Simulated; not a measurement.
# ScTe (antiNiAs): zero-pressure volume and bulk modulus with PBEsol

One table from this session's results is given with a row withheld; the runs are named, their logs left out.

Computed with an electronic-structure code (DFT PBEsol, scalar-relativistic, plane waves, PAW, unless a step's input says otherwise).

3 further runs of the same task are left out: 3 set aside as unsound or not needed. Runs told in other sessions of the task aren't counted.

## Starting point

Symmetry: P6_3/mmc, No. 194, hexagonal system. The conventional cell has a = 3.933 Å, b = 3.933 Å, c = 7.397 Å, α = 90.00°, β = 90.00°, γ = 120.00°. Sc (site symmetry -6m2) has 6 Te at 2.93 Å in its first shell of neighbours. Te (site symmetry -3m) has 6 Sc at 2.93 Å in its first shell of neighbours.

Coordinates:

```
Sc Te
1.0
     3.93332    0.00000    0.00000
    -1.96666    3.40636    0.00000
     0.00000    0.00000    7.39664
Sc Te
2 2
Direct
  0.33333 0.66667 0.25000
  0.66667 0.33333 0.75000
  0.00000 0.00000 0.00000
  0.00000 0.00000 0.50000
```

An earlier run on this cell at PBE gave 2.73 GPa at 24.776 Å³/atom (6×6×4 mesh), no gap.

The first run:

input.yaml reads:

```yaml
crystal:
  lattice:
    - [3.933322455, 1.0e-10, 0.0]
    - [-1.9666612276, 3.4063571673, 0.0]
    - [0.0, 0.0, 7.3966392448]
  atoms:
    - { symbol: Sc, position: [0.3333333333, 0.6666666667, 0.25] }
    - { symbol: Sc, position: [0.6666666667, 0.3333333333, 0.75] }
    - { symbol: Te, position: [0.0, 0.0, 0.0] }
    - { symbol: Te, position: [0.0, 0.0, 0.5] }
basis:
  ecutwfc: 420
  ecutrho_ratio: 4
kpoints:
  mp_grid: { grid: [6, 6, 4] }
hamiltonian:
  xc: pbesol
scf:
  occupations: { method: gaussian, width: 0.05 }
output:
  forces: true
  stress: true
  eigenvalues: true
relax:
  f_tol: 0.02
  max_steps: 40
  cell: { stress_tol: 0.2, fix: [volume] }
```

On the command line:

```console
$ dft run input.yaml --threads 4 --pin off --max-ram 8192MiB --backend cpu --events-out ev --progress --plain --runs-dir out
```

Steps of the session up to this table: At the given cell; Stepping to 24.676 Å³/atom; Volume × 0.98 of the new zero; Volume × 1.02 of the new zero; Volume × 0.96 of the new zero; Volume × 1.04 of the new zero.

One of the session's tables, all rows but one given; the rest of the session is left out.

It belongs to the step «Energy and pressure against volume». 

| volume (Å³/atom) | energy (meV/atom) | pressure (GPa) |
| --- | --- | --- |
| 23.689 | 8.55 | 2.97 |
| 24.183 | 1.93 | 1.37 |
| 24.676 | 0.00 | -0.08 |
| 25.170 | ? | ? |
| 25.664 | 8.40 | -2.56 |

**Question.** Estimate the row for volume (Å³/atom) = 25.170.

Worked estimate for «energy (meV/atom)». A straight line through the neighbours (24.676, 0.00) and (25.664, 8.40) gives 0.00 + (8.40 − 0.00) × (25.170 − 24.676) / (25.664 − 24.676) = 4.20; a parabola fitted to 3 rows on both sides gives 2.15.

**Answer.** energy (meV/atom): 2.30; pressure (GPa): -1.37. In «energy (meV/atom)» the line misses by +1.90 and the parabola by -0.15.

Wall-clock times with 4 atoms in the input, where recorded: PBEsol fixed-volume relaxation (6 runs), 3.3 to 5.5 s each; PBE fixed-volume relaxation, 14 s. They ran on 4 threads of Arm Neoverse V1. The times give a sense of scale, and aren't a controlled comparison. The hosts were shared with other jobs. The program was a development build.
